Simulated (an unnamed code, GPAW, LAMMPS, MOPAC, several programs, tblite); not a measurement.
# Many methods on one cell: LiCl (honeycomb monolayer)

LiCl (honeycomb monolayer), relaxed with r2SCAN in the unnamed code, was computed with several methods. In-plane lattice: a = 3.947 Å, b = 3.947 Å, γ = 120.0°; thickness between the outer nuclei 0.00 Å. Li is surrounded by 3 Cl at 2.28 Å; Cl is surrounded by 3 Li at 2.28 Å. Computed, not measured; no magnetism was allowed, and whether the structure is a known phase isn't checked.

```xyz
2
Lattice="3.9474 0.0000 0.0000 -1.9737 3.4185 0.0000 0.0000 0.0000 24.6000" Properties=species:S:1:pos:R:3 pbc="T T F"
Li    0.0000    2.2790    8.2000
Cl    1.9737    1.1395    8.2000
```
Two periodic directions, a and b.

Gaps and times are for a single point on this cell. Times are rough, from shared hosts (Arm Neoverse V1), and each method has its own mesh and cell size. PM6 (MOPAC), PM7 (MOPAC), GFN1-xTB (tblite), GFN2-xTB (tblite) treat a cluster of cells at its zone centre, which samples few k points: where these miss a band edge, the gap comes out too large for that reason alone. Gaps from k meshes are read at a limited set of points (mesh, symmetry points, PBE's band edges), so each method's own least gap may be somewhat smaller. Force fields have no electrons; where one was fitted to this phase, its volume and modulus reflect the fit. xTB and the PM methods were fitted mostly to molecules, and can miss a solid's gap by electronvolts. Minimal bases can be far off for gaps. d marks a direct gap, i an indirect one (no mark: not told apart), a dash a value that wasn't computed or didn't pass its checks.

```json
{"method": "ffield.eim (LAMMPS)", "kind": "force field", "gap (eV)": "–", "atoms computed": "2", "processor time": "–"}
{"method": "PM7 (MOPAC)", "kind": "semi-empirical", "gap (eV)": "11.37", "atoms computed": "18", "processor time": "–"}
{"method": "PM6 (MOPAC)", "kind": "semi-empirical", "gap (eV)": "13.11", "atoms computed": "18", "processor time": "–"}
{"method": "GFN1-xTB (tblite)", "kind": "tight binding", "gap (eV)": "4.41", "atoms computed": "18", "processor time": "–"}
{"method": "GFN2-xTB (tblite)", "kind": "tight binding", "gap (eV)": "6.42", "atoms computed": "18", "processor time": "–"}
{"method": "light PBE (260 eV and a coarse mesh)", "kind": "light plane-wave", "gap (eV)": "5.95 i", "atoms computed": "2", "processor time": "2.3 s"}
{"method": "PBE/single zeta (GPAW)", "kind": "small basis", "gap (eV)": "4.96 i", "atoms computed": "2", "processor time": "–"}
{"method": "PBE", "kind": "semilocal", "gap (eV)": "5.96 i", "atoms computed": "2", "processor time": "9.1 s"}
{"method": "r2SCAN", "kind": "semilocal", "gap (eV)": "6.80 i", "atoms computed": "2", "processor time": "23 s"}
```

Against r2SCAN (6.80 eV) and with closed or daggered gaps left aside, the nearest gap at the points sampled is that of GFN2-xTB (tblite) (-0.38 eV) and the farthest that of PM6 (MOPAC) (+6.31 eV). r2SCAN is only a yardstick of convenience: semilocal gaps usually lie below measured ones, which GLLB-SC and hybrids aim to mend.

Runs without a result: GLLB-SC (GPAW) (single point).
